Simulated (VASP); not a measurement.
A run of VASP 6.6.1:

INCAR

```
SYSTEM = Ga3Sb
  ALGO = Fast
  EDIFF = 1E-4
  EDIFFG = -0.08
  ENCUT = 520
  GGA = PE
  IBRION = 2
  ISIF = 3
  ISMEAR = 0
  LASPH = .TRUE.
  LCHARG = .FALSE.
  LREAL = .FALSE.
  LWAVE = .FALSE.
  NELM = 60
  NSW = 24
  PREC = Normal
  SIGMA = 0.15
```

File KPOINTS:

```
k-points
0
G
  5 5 5
  0 0 0
```

POSCAR

```
Ga3Sb
1.0
    0.0000000000      3.4777224500      3.4777224500
    3.4777224500      0.0000000000      3.4777224500
    3.4777224500      3.4777224500      0.0000000000
Ga Sb
3 1
Direct
    0.2500000000      0.2500000000      0.2500000000
    0.7500000000      0.7500000000      0.7500000000
    0.5000000000      0.5000000000      0.5000000000
    0.0000000000      0.0000000000      0.0000000000
```

Potentials or basis: VASP PAW PBE potentials, release 64 (Ga_d, Sb).

Launch:

```sh
$ cat potpaw_PBE.64/Ga_d/POTCAR potpaw_PBE.64/Sb/POTCAR > POTCAR
$ mpirun -np 1 vasp_std > vasp.out
```

Hardware: 1 thread of Intel(R) Xeon(R) 6975P-C (Granite Rapids), on a shared host.

Task: How long does it take, and how much memory?

Result: Wall time 18 s on 1 thread of Intel(R) Xeon(R) 6975P-C (Granite Rapids), with other jobs on the host, peak memory 0.16 GiB. Counts: scf iterations 22, k points 10, ion steps 3.
